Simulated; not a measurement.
**Two states of Li$_{2}$Ni$_{2}$P$_{2}$O$_{7}$**

```yaml
crystal:
  lattice:
    - [2.62497, 3.96927, -0.00477]
    - [2.62162, -3.96707, 0.01922]
    - [-0.01651, 0.01808, -5.96074]
  atoms:
    - { symbol: Li, position: [0.66800, 0.31240, 0.74151] }
    - { symbol: Li, position: [0.32527, 0.67195, 0.25698] }
    - { symbol: O, position: [0.25470, 0.76871, 0.94389] }
    - { symbol: O, position: [0.75977, 0.23994, 0.45667] }
    - { symbol: O, position: [0.76137, 0.24984, 0.04112] }
    - { symbol: O, position: [0.23487, 0.74975, 0.55111] }
    - { symbol: P, position: [0.35325, 0.65057, 0.75303] }
    - { symbol: P, position: [0.64439, 0.35337, 0.25541] }
    - { symbol: O, position: [0.69110, 0.75361, 0.74630] }
    - { symbol: O, position: [0.76590, 0.68896, 0.24891] }
    - { symbol: O, position: [0.23304, 0.31077, 0.75077] }
    - { symbol: Ni, position: [0.00248, 0.98818, 0.99857] }
    - { symbol: Ni, position: [0.02201, 0.02034, 0.50979] }
```

Method: PBE, with U = 6.07 eV and J = 0.86 eV on Ni d (atomic projectors); PAW, plane waves to 420 eV, 4×4×3 (shifted by 0, 0.5, 0.5 steps) mesh, fermi-dirac occupations (width 0.1 eV), atoms fixed. The cell carries a charge of +1 e on a uniform background.

State A: Ni12 down, Ni13 down (collinear spin). State B: Ni12 up, Ni13 down (collinear spin).

**Question.** Compare the two self-consistent states.

**Answer.** State A is lower by 9.8 meV an atom at zero smearing; in free energy at this smearing B lies +8.8 meV an atom from A. So small a gap isn't resolved on this mesh where a state is a metal.

| state | free energy (meV/atom) | largest moment in a small sphere (μB) | net moment (μB/cell) | gap on mesh (eV) | pressure (GPa) | largest force (eV/Å) |
| --- | --- | --- | --- | --- | --- | --- |
| A | 0.0 | 1.64 | 3.07 | 0.09 (under the smearing) | n/a | 7.32 |
| B | 8.8 | 1.68 | 0.64 | metal | n/a | 7.28 |

Origin: a cell with a point defect, so it need not be a known compound. Caveats: another magnetic order, which this cell may not hold, can open a gap; the k mesh is coarse if the cell is a metal; atoms or cell far from equilibrium; charged cell with a uniform background.

Timing: of two timed runs behind this (inputs of 13 atoms), the shorter took 48 s of wall time and the longer 50 s, on 2 threads (processor not recorded). The program was a development build.
